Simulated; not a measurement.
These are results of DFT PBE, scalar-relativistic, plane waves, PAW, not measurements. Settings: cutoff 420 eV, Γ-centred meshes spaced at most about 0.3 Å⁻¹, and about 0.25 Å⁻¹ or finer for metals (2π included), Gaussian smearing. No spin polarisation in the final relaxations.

These are static total energies at zero pressure.

Two relaxed structures of La3O:

A.

```yaml
crystal:
  lattice:
    - [4.60715, 0.00000, 0.00000]
    - [0.00000, 4.60715, 0.00000]
    - [0.00000, 0.00000, 4.60715]
  atoms:
    - { symbol: La, position: [0.00000, 0.50000, 0.50000] }
    - { symbol: La, position: [0.50000, 0.50000, 0.00000] }
    - { symbol: La, position: [0.50000, 0.00000, 0.50000] }
    - { symbol: O, position: [0.00000, 0.00000, 0.00000] }
```

B.

```yaml
crystal:
  lattice:
    - [0.00000, 3.64209, 3.64209]
    - [3.64209, 0.00000, 3.64209]
    - [3.64209, 3.64209, 0.00000]
  atoms:
    - { symbol: La, position: [0.25000, 0.25000, 0.25000] }
    - { symbol: La, position: [0.75000, 0.75000, 0.75000] }
    - { symbol: La, position: [0.50000, 0.50000, 0.50000] }
    - { symbol: O, position: [0.00000, 0.00000, 0.00000] }
```

Question: Which is lower in energy, and by how much?

Answer: A is lower, by 195 meV/atom. A has space group Pm-3m (No. 221), 24.4 Å³/atom and no gap on its mesh; B has the BiF3 (D0_3) type, space group Fm-3m (No. 225), 24.2 Å³/atom and no gap. Counting La atoms around O (those within 1.25 times the shortest such distance or 1.15 times the sum of covalent radii; a plus sign parts nearer from farther groups; the shortest distance is added where it is long for a bond), A has O 12 from 3.3 Å and B has O 8+6. In A, La is surrounded by 4 O at 3.26 Å and 8 La at 3.26 Å; O is surrounded by 12 La at 3.26 Å. In B, around La on a site of symmetry -43m lie 4 La at 3.15 Å, 4 O at 3.15 Å and 6 La at 3.64 Å; La on a site of symmetry m-3m is surrounded by 8 La at 3.15 Å and 6 O at 3.64 Å; around O lie 8 La at 3.15 Å and 6 La at 3.64 Å. Both come from invented guesses. A third cell relaxed alike, in P6_3/mcm, lies 1.14 eV/atom below the lower of the two.

In Pm-3m, Fm-3m an odd number of electrons in the primitive cell allows no gap without spin; a larger cell or a magnetic state could open one. A magnetic state wasn't ruled out in cells without spin, among them Pm-3m, Fm-3m. Cells relaxed within their symmetry can be saddle points.

Time and hardware: 3 of the runs behind this (PBE cell relaxation; inputs of 4 to 8 atoms) took 26 s to 2.2 min of wall time each, on one thread of Intel Xeon 6975P-C (Granite Rapids). Launch command: `dft run input.yaml --threads 1 --pin off --max-ram 2560MiB --backend cpu --events-out ev --progress --plain --runs-dir out`. The hosts were shared, and the program was a development build.
